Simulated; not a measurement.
# ThAs (WC type): a single-point run

The task is a single-point run on ThAs (WC type). The structure is shown as the input types it.

Program: an electronic-structure code. Level of theory: DFT PBEsol, scalar-relativistic, plane waves, PAW. These are calculated values, not measurements.

3 further runs of the same task are left out: 1 that didn't finish, 2 set aside as unsound or not needed.

**1. The system as given**

It takes space group P-6m2 (No. 187, hexagonal). Conventional cell: a = 3.984 Å, b = 3.984 Å, c = 3.853 Å, α = 90.00°, β = 90.00°, γ = 120.00°. Around Th (site symmetry -6m2) lie 6 As at 3.00 Å. As (site symmetry -6m2) has 6 Th at 3.00 Å as nearest neighbours.

Coordinates:

```cif
data_structure
_symmetry_space_group_name_H-M 'P 1'
_symmetry_Int_Tables_number 1
_cell_length_a 3.9841
_cell_length_b 3.9841
_cell_length_c 3.8528
_cell_angle_alpha 90.000
_cell_angle_beta 90.000
_cell_angle_gamma 120.000
_cell_volume 52.96
loop_
_atom_site_label
_atom_site_type_symbol
_atom_site_fract_x
_atom_site_fract_y
_atom_site_fract_z
_atom_site_occupancy
Th1 Th 0.00000 0.00000 0.00000 1
As1 As 0.66667 0.33333 0.50000 1
```

**2. Input and run**

File input.yaml:

```yaml
crystal:
  lattice:
    - [3.984112478168, 0.0, 0.0]
    - [-1.992056239084, 3.450342617628, 0.0]
    - [0.0, 0.0, 3.8528349723]
  atoms:
    - { symbol: Th, position: [-3.700743415525e-17, 0.0, 0.0] }
    - { symbol: As, position: [0.6666666666667, 0.3333333333333, 0.5] }
basis:
  ecutwfc: 420
  ecutrho_ratio: 4
kpoints:
  mp_grid: { grid: [1, 1, 1] }
hamiltonian:
  xc: pbesol
scf:
  occupations: { method: gaussian, width: 0.05 }
  max_iter: 80
output:
  forces: true
  stress: true
```

On the command line:

```bash
$ dft run input.yaml --threads 4 --pin off --max-ram 4096MiB --backend cpu --events-out ev --progress --plain --runs-dir out
```

**Question.** How will this run end, and is anything wrong with its input?

This run ends as converged. Convergence says nothing about whether the input makes sense.

The suspect setting: kpoints.mp_grid.grid is [1, 1, 1]. Band dispersion is ignored when only one k-point is used.

To check: set kpoints.mp_grid.grid to [10, 10, 8].

Cost: of two timed runs behind this (inputs of 2 atoms), the shorter took 0.4 s of wall time and the longer 9.6 s, on 4 threads of Arm Neoverse V1. For example: PBEsol single point, 9.6 s. The hosts were shared with other jobs. The program was a development build.
